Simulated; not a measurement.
Input

```yaml
crystal:
  lattice:
    - [2.3484326893, 0.0, 0.0]
    - [0.0, 2.3484326893, 0.0]
    - [0.0, 0.0, 2.3484326893]
  atoms:
    - { symbol: Cr, position: [0.0, 0.0, 0.0], spin: 1.5 }
hamiltonian:
  xc: lda
  pseudopotentials:
    kind: paw
    paw:
      Cr: "pseudopotentials/Cr.paw"
basis:
  ecutwfc: 420
  fft_grid_basis: typed
kpoints:
  mp_grid: { grid: [13, 13, 13], shift: [0, 0, 0] }
magnetization:
  spin_polarized: true
scf:
  occupations: { method: fermi_dirac, width: 0.05 }
relax:
  max_steps: 60
  f_tol: 0.01
  cell: {}
```

Output

```
Warning: the record states the generating functional pbe (its physics header spells it `PBE`), which answers neither for hamiltonian.xc's functional nor for the lda family's — results may be inconsistent (PPs are generated against a specific XC)
Engine: dft, aarch64-unknown-linux-gnu
Pseudopotentials: kind: paw
Pseudopotential: Cr, paw, valence charge 14, recommended cutoff 420 eV (normal) 
Functional definition: SPW92
  exchange = slater_x
  correlation = pw_c
Crystal: 1 atoms, lattice volume = 12.952 Å³
Basis set: ecut = 420 eV, 251 PW (Γ)
Bands: 12, of which v1, the nominal top of the filled ones, is band 7 counted from 1 (6 counted from 0)
Symmetry: 48 space group operations
Space group: Pm-3m (ITA 221), of the structure as read, at distance tolerance 2.3e-5 Å
Magnetic group: BNS 221.92 (UNI 1594), of the structure as read, at distance tolerance 2.3e-5 Å
k-points: 84 of 2197
Non-local potential: Cr, projectors of the file, l = 0: 3, l = 1: 2, l = 2: 3, l = 3: 1
PAW form: soft (Blöchl's): semilocal exchange-correlation on the pseudo side does not see the compensation charge
PAW frozen core: Cr, regenerated for the run's functional, and the local potential with it (the file was generated under x = pbe(κ = 0.804, μ = 0.2195149727645171), c = pbe(β = 0.06672455060314922))
PAW one-centre angular grid: Cr, 590 points (default); XC on 64 Gauss nodes
Initial density: superposition of atomic densities (chi_scale 0.1, normalization cell)
Starting moments: Σ|m| = 1.5 μB on 1 of 1 site
Initial wavefunctions: pseudopotential atomic-orbital guess
Functional: x = slater, c = lda
SCF iter   1: F=—  HF=-3323.508020 eV  |F-HF|=—  |Δ(HF+E_count)|=         —  Δρ=1.39e-1 (↑1.39e-1 ↓6.58e-2)  dr2=4.12e0  dr2_m=2.63e-1  M=0.834 μB ∫|m|=0.838 μB  β_m=0.30  ethr=3.10e-3  ⟨swp⟩=3.6  Hψ=9417  notcnv=0
Mixer restart at iter 1: flushing history
SCF iter   2: F=—  HF=-3322.134453 eV  |F-HF|=—  |Δ(HF+E_count)|=    1.37e0  Δρ=7.89e-2 (↑7.89e-2 ↓3.51e-2)  dr2=1.17e0  dr2_m=1.34e-1  M=0.791 μB ∫|m|=0.795 μB  β_m=0.46  ethr=3.10e-3  ⟨swp⟩=2.9  Hψ=5192  notcnv=0  defer=81
SCF iter   3: F=—  HF=-3321.782042 eV  |F-HF|=—  |Δ(HF+E_count)|=   3.52e-1  Δρ=2.67e-2 (↑2.39e-2 ↓2.67e-2)  dr2=2.00e-2  dr2_m=6.12e-2  M=0.609 μB ∫|m|=0.617 μB  β_m=0.73  ethr=3.10e-3  ⟨swp⟩=2.9  Hψ=3906  notcnv=0  defer=81
SCF iter   4: F=—  HF=-3322.027832 eV  |F-HF|=—  |Δ(HF+E_count)|=         —  Δρ=5.01e-2 (↑5.01e-2 ↓4.22e-2)  dr2=6.93e-3  dr2_m=2.52e-1  M=0.041 μB ∫|m|=0.043 μB  β_m=0.73  ethr=1.43e-4  ⟨swp⟩=2.4  Hψ=5134  notcnv=0  defer=52
Mixer restart at iter 4: flushing history
SCF iter   5: F=—  HF=-3321.990839 eV  |F-HF|=—  |Δ(HF+E_count)|=   3.70e-2  Δρ=2.17e-2 (↑9.37e-3 ↓2.17e-2)  dr2=1.82e-2  dr2_m=2.74e-2  M=0.017 μB ∫|m|=0.018 μB  β_m=0.86  ethr=4.95e-5  ⟨swp⟩=2.0  Hψ=3991  notcnv=0  defer=52
...
SCF iter   3: F=—  HF=-3322.041344 eV  |F-HF|=—  |Δ(HF+E_count)|=  1.69e-10  Δρ=4.00e-7 (↑3.51e-7 ↓4.00e-7)  dr2=5.29e-11  dr2_m=1.13e-13  M=0.000 μB ∫|m|=0.000 μB  β_m=0.50  ethr=1.43e-12  ⟨swp⟩=2.0  Hψ=3187  notcnv=0
SCF iter   4: F=—  HF=-3322.041344 eV  |F-HF|=—  |Δ(HF+E_count)|=  1.36e-11  Δρ=1.91e-7 (↑1.69e-7 ↓1.91e-7)  dr2=1.26e-11  dr2_m=2.10e-14  M=0.000 μB ∫|m|=0.000 μB  β_m=0.64  ethr=1.00e-12  ⟨swp⟩=1.0  Hψ=2016  notcnv=0
SCF iter   5: F=—  HF=-3322.041344 eV  |F-HF|=—  |Δ(HF+E_count)|=  8.64e-12  Δρ=5.17e-8 (↑4.70e-8 ↓5.17e-8)  dr2=1.00e-12  dr2_m=9.61e-16  M=0.000 μB ∫|m|=0.000 μB  β_m=0.82  ethr=1.00e-12  ⟨swp⟩=1.0  Hψ=2016  notcnv=0
SCF iter   6: F=-3322.041344 eV  HF=-3322.041344 eV  |F-HF|=4.55e-13  |Δ(HF+E_count)|=  9.09e-13  Δρ=4.30e-8 (↑4.26e-8 ↓4.30e-8)  dr2=7.77e-13  dr2_m=7.78e-18  M=0.000 μB ∫|m|=0.000 μB  ethr=1.00e-12  ⟨swp⟩=2.9  Hψ=6122  notcnv=0
the starting moments were not kept: the SCF closed with an absolute magnetisation of 1.4e-9 μB, where they sum to 1.5 μB in size (1 site). That is at most 0.1 of that sum. Measured as dr2_m measures the in/out step, that magnetisation stands 1.7e-18 eV from none, at or under the dr2_threshold of 1.0e-11 eV: it is no larger than a step whose dr2_m would equal this threshold.
SCF 7 converged in 6 iterations: F = -3322.041344 eV  dr2 = 7.77e-13
relax step   7: F+E_penalty+E_count = -3322.04134425 eV  Δ(F+E_penalty+E_count) = +6.803e-6 eV  max|allowed force component| = 0.000e0 eV/Å  Δτ_max = 0.0000 Å  P = -0.001 GPa  Ω = 11.871 Å³  stress off target by 8.34e-4 GPa  SCF on the basis re-selected at this cell (its energy is not comparable with the rows above)  (6 SCF iters)
basis re-selected at this cell: Δ(F+E_penalty+E_count) = +6.803e-6 eV, ΔP = -0.000 GPa vs the last step (what re-selecting the basis moved, of the pressure what is left beyond the Pulay correction that the steps carried, after the strain that the cell walked since its last selection, with what the two solves' SCF thresholds leave and, on support functions, any second-order correction that the steps lacked; it is no measure of the basis error at this ecutwfc). This SCF's stress stands 8.34e-4 GPa from its target on what of the cell is left free (relax.cell.stress_tol is 5.00e-2 GPa) and its largest allowed force component is 0.00e0 eV/Å (relax.f_tol is 1.00e-2 eV/Å): within both
SCF converged after 6 iterations
Magnetization: 0.0000 μB (7.0000 up, 7.0000 down)
Absolute magnetization: 0.0000 μB (∫|ρ↑−ρ↓|, with the PAW one-centre terms)
Spin contamination: 0.0000 ħ² per cell (⟨S²⟩ above its minimum at these occupations)
Per-site moments (μB) at R_I (Å): [(1.224824861574575e-9, 0.9410024621311479)]
Free energy (F): -3322.041344 eV
Harris-Foulkes:  -3322.041344 eV  (|F-HF|=4.55e-13)
Internal energy: -3322.034696 eV  (E = F + TS)
E sigma→0 (E₀):  -3322.038020 eV
Entropy (-TS):   -0.006649 eV (-6.649 meV/atom)
Fermi energy:    18.545056 eV
--- Per-component energies (eV) ---
  E_band       = -152.286109
  E_kinetic    = 346.881538
  E_local      = -1273.806381  (includes V_loc(G=0)·N_el)
  E_nonlocal   = 86.879492
  E_hartree    = 555.674418
  E_xc         = -139.073594
  E_vxc        = -178.404345  (∫ρ·V_xc dr)
  E_paw        = -1143.798740  (= ΣΔE_a)
  E_vpaw       = -245.185534  (= ΣTr[D̂ρ^β])
  E_aug_tail   = 0.000329  (compensation charges beyond the density's cutoff)
  E_ewald      = -1755.156880
  E_core_change = 0.365125  (= ΣΔE_core)
  E_smearing   = -0.006649  (= −TS)
  E_closure    = -0.000000  (closes the sum)
  Σ components = -3322.041344   (vs F -3322.041344, Δ=0.00e0)
--- Forces (eV/Å), atoms counted from 1 ---
  atom   1  Cr     0.00000000    -0.00000000     0.00000000
  max |Σ_I F_I| component: 3.34e-33 eV/Å
--- Stress (GPa, compression-positive) ---
       -0.000834       0.000000       0.000000
        0.000000      -0.000834       0.000000
        0.000000      -0.000000      -0.000834
  P = ⅓ Tr σ = -0.0008 GPa (-0.008 kbar)
--- Relaxed structure (5 steps of the walk, 5 accepted, 2 SCFs on fresh bases) ---
  F+E_penalty+E_count = -3322.04134425 eV   max|allowed force component| = 0.000e0 eV/Å   (the final SCF, on the basis selected at the relaxed cell)
  cell:  # Å, volume = 11.8714 Å³
    - [2.281218090014904, 5.436739738843134e-34, -5.1257822999056115e-34]
    - [-9.830267424476516e-35, 2.281218090014904, 3.209883240645393e-35]
    - [-3.841829003647455e-34, 3.209883240645393e-35, 2.281218090014904]
  atoms:
    - { symbol: Cr, position: [0.0, 0.0, 0.0] }
```

The run behind this took 6.2 s on 2 threads of Arm Neoverse V2. The host was shared, so the time is rough. The program was a development build.
